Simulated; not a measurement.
input.yaml

```yaml
crystal:
  lattice:
    - [4.6784056987, 0.0, 0.0]
    - [0.0, 4.6784056987, 0.0]
    - [0.0, 0.0, 4.6784056987]
  atoms:
    - { symbol: V, position: [1.0, 0.0, 0.0] }
    - { symbol: V, position: [0.5, 0.5, 0.5] }
    - { symbol: V, position: [0.25, 1.0, 0.5] }
    - { symbol: V, position: [0.75, 1.0, 0.5] }
    - { symbol: V, position: [0.5, 0.25, 1.0] }
    - { symbol: V, position: [0.5, 0.75, 0.0] }
    - { symbol: V, position: [0.0, 0.5, 0.25] }
    - { symbol: V, position: [0.0, 0.5, 0.75] }
hamiltonian:
  xc: lda
  pseudopotentials:
    kind: paw
    paw:
      V: "pseudopotentials/V.paw"
basis:
  ecutwfc: 420
  fft_grid_basis: typed
kpoints:
  mp_grid: { grid: [7, 7, 7], shift: [0, 0, 0] }
magnetization:
  spin_polarized: false
scf:
  occupations: { method: fermi_dirac, width: 0.1 }
```

Terminal output

```
Warning: the record states the generating functional pbe (its physics header spells it `PBE`), which answers neither for hamiltonian.xc's functional nor for the lda family's — results may be inconsistent (PPs are generated against a specific XC)
Engine: dft, x86_64-unknown-linux-gnu
Pseudopotentials: kind: paw
Pseudopotential: V, paw, valence charge 13, recommended cutoff 420 eV (normal) 
Functional definition: SPW92
  exchange = slater_x
  correlation = pw_c
Crystal: 8 atoms, lattice volume = 102.399 Å³
Basis set: ecut = 420 eV, 2007 PW (Γ)
Bands: 63, of which v1, the nominal top of the filled ones, is band 52 counted from 1 (51 counted from 0)
Symmetry: 48 space group operations
Space group: Pm-3n (ITA 223), of the structure as read, at distance tolerance 4.7e-5 Å
k-points: 20 of 343
Non-local potential: V, projectors of the file, l = 0: 3, l = 1: 2, l = 2: 3, l = 3: 1
PAW form: soft (Blöchl's): semilocal exchange-correlation on the pseudo side does not see the compensation charge
PAW frozen core: V, regenerated for the run's functional, and the local potential with it (the file was generated under x = pbe(κ = 0.804, μ = 0.2195149727645171), c = pbe(β = 0.06672455060314922))
PAW one-centre angular grid: V, 590 points (default); XC on 64 Gauss nodes
Initial density: superposition of atomic densities (neutral atoms: chi_scale 0, normalization atom), corrected by the library's trained network
Initial wavefunctions: pseudopotential atomic-orbital guess
Functional: x = slater, c = lda
SCF iter   1: F=—  HF=-22883.332624 eV  |F-HF|=—  |Δ(HF+E_count)|=         —  Δρ=1.24e-2  dr2=6.45e-2  ethr=1.77e-3  ⟨swp⟩=5.7  Hψ=4300  notcnv=0
SCF iter   2: F=—  HF=-22883.320730 eV  |F-HF|=—  |Δ(HF+E_count)|=   1.19e-2  Δρ=5.99e-3  dr2=1.20e-2  ethr=6.20e-5  ⟨swp⟩=2.2  Hψ=2029  notcnv=0
SCF iter   3: F=—  HF=-22883.318252 eV  |F-HF|=—  |Δ(HF+E_count)|=   2.48e-3  Δρ=1.06e-3  dr2=3.87e-4  ethr=1.16e-5  ⟨swp⟩=2.0  Hψ=1603  notcnv=0
SCF iter   4: F=—  HF=-22883.318297 eV  |F-HF|=—  |Δ(HF+E_count)|=   4.53e-5  Δρ=2.65e-4  dr2=3.42e-5  ethr=3.72e-7  ⟨swp⟩=2.2  Hψ=1615  notcnv=0
SCF iter   5: F=—  HF=-22883.318288 eV  |F-HF|=—  |Δ(HF+E_count)|=   9.02e-6  Δρ=7.01e-5  dr2=4.24e-6  ethr=3.29e-8  ⟨swp⟩=2.5  Hψ=2057  notcnv=0
SCF iter   6: F=—  HF=-22883.318287 eV  |F-HF|=—  |Δ(HF+E_count)|=   9.67e-7  Δρ=2.09e-5  dr2=2.88e-7  ethr=4.08e-9  ⟨swp⟩=3.0  Hψ=2759  notcnv=0
SCF iter   7: F=-22883.318287 eV  HF=-22883.318287 eV  |F-HF|=1.31e-8  |Δ(HF+E_count)|=   2.55e-8  Δρ=5.21e-6  dr2=1.85e-8  ethr=9.62e-11  ⟨swp⟩=2.7  Hψ=2438  notcnv=0
SCF 1 converged in 7 iterations: F = -22883.318287 eV  dr2 = 1.85e-8
SCF converged after 7 iterations
Free energy (F): -22883.318287 eV
Harris-Foulkes:  -22883.318287 eV  (|F-HF|=1.31e-8)
Internal energy: -22882.955272 eV  (E = F + TS)
E sigma→0 (E₀):  -22883.136779 eV
Entropy (-TS):   -0.363015 eV (-45.377 meV/atom)
Fermi energy:    17.217020 eV
--- Per-component energies (eV) ---
  E_band       = -1066.467199
  E_kinetic    = 2702.383686
  E_local      = -6947.432169  (includes V_loc(G=0)·N_el)
  E_nonlocal   = -325.366036
  E_hartree    = 3210.169496
  E_xc         = -1039.466373
  E_vxc        = -1325.340807  (∫ρ·V_xc dr)
  E_paw        = -8494.244457  (= ΣΔE_a)
  E_vpaw       = -1591.061248  (= ΣTr[D̂ρ^β])
  E_aug_tail   = 0.001958  (compensation charges beyond the density's cutoff)
  E_ewald      = -11991.770575
  E_core_change = 2.769198  (= ΣΔE_core)
  E_smearing   = -0.363015  (= −TS)
  E_closure    = 0.000000  (closes the sum)
  Σ components = -22883.318287   (vs F -22883.318287, Δ=0.00e0)
```

Run time: the run behind this (8 atoms in its input) took 5.1 s on 2 threads (processor not recorded). The program was a development build.
